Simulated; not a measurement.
# Two states of MnSb

```xyz
4
Lattice="5.6377 2.8189 2.8189 2.8189 5.6377 2.8189 2.8189 2.8189 5.6377" Properties=species:S:1:pos:R:3 pbc="T T T"
Mn    0.0000    0.0000    0.0000
Mn    5.6377    5.6377    5.6377
Sb    2.8189    2.8189    2.8189
Sb    8.4566    8.4566    8.4566
```

Method: PBE; PAW, plane waves to 420 eV, 6×6×6 Γ-centred mesh, fermi-dirac occupations (width 0.0232 eV), atoms fixed.

State A: Mn1 up, Mn2 up (collinear spin). State B: Mn1 up, Mn2 down (collinear spin).

Which state is lower, and how do they differ?

State A is lower by 139.0 meV an atom at zero smearing; in free energy at this smearing B lies +138.3 meV an atom from A.

```
state  free energy (meV/atom)  largest moment in a small sphere (μB)  net moment (μB/cell)  gap on mesh (eV)  pressure (GPa)  largest force (eV/Å)
    A                     0.0                                   3.85                  7.76             metal            -1.9                  0.00
    B                   138.3                                   3.64                  0.00             metal            -2.0                  0.00
```

Origin: a known structure type with other elements, at an estimated volume, so it need not be a known compound. Caveats: the k mesh is coarse if the cell is a metal.

Timing: of two timed runs behind this (inputs of 4 atoms), the shorter needed 59 s of wall time and the longer 69 s, on one thread (processor not recorded). The program was a development build.
